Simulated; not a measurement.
**Notes on MoPt₃**

```xyz
8
Lattice="5.6741 0.0000 0.0000 3.1198 -5.0896 0.0000 0.0000 0.0000 13.0828" Properties=species:S:1:pos:R:3 pbc="T T T"
Mo    2.7994   -1.7108    3.2899
Mo    5.8533   -3.4447    1.1075
Pt    7.2113   -4.3312    3.2656
Pt    4.2878   -0.9187    1.1262
Pt    5.7085   -1.8141    3.3110
Pt    1.4545   -0.9709    1.0887
Pt    4.4001   -4.2666    3.2785
Pt    2.9470   -3.4607    1.0708
```

The numbers come from plane-wave PAW DFT: PBEsol, collinear spin, 420 eV, 4×4×1 (shifted by 0, 0.5, 0 steps) k points, gaussian occupations (width 0.015 eV). Nothing was relaxed.

The state carries no moments; the state need not be the lowest.

Task: Which element gives electrons and which takes them?

Result: Bader charges in e: Mo +1.06, Pt -0.37 to -0.33. In the mean Mo gives up most and Pt takes most.

Task: What do density and ELF say about some of the short contacts?

Result: Mo–Pt at 2.68 Å: least valence density 0.44 e/Å³ and ELF 0.35 there. Pt–Pt at 2.73 Å: least valence density 0.41 e/Å³ and ELF 0.27 there. Both are smooth PAW fields, read partly inside the augmentation spheres.

Task: Where is the largest force?

Result: The largest is on Mo1: 2.23 eV/Å, components (0.16, -0.05, -2.23). It makes 39° with the line to a nearest neighbour, Pt6 at 2.68 Å, pointing towards it.

Task: What happens at the Fermi level?

Result: It is a metal, with about 11 states/eV a cell as the mean within 0.25 eV of the Fermi level, mostly Mo d (47 %) and Pt d (45 %).

Task: Is it stable against the elements?

Result: 0.89 eV an atom against the elements' usual phases (free molecules for gases, crystals otherwise, with no correction for O₂ or N₂), so at this geometry it isn't bound against them. Relaxing would lower it.

Origin: a slab in vacuum, so it need not be a known compound. Caveats: the exchange-correlation potential is rough where the density is thin; the k mesh is coarse if the cell is a metal; atoms or cell far from equilibrium; stress is the mean over slab and vacuum.

Cost: the run behind this (8 atoms in its input) took 6.7 min on one thread (processor not recorded). The program was a development build.
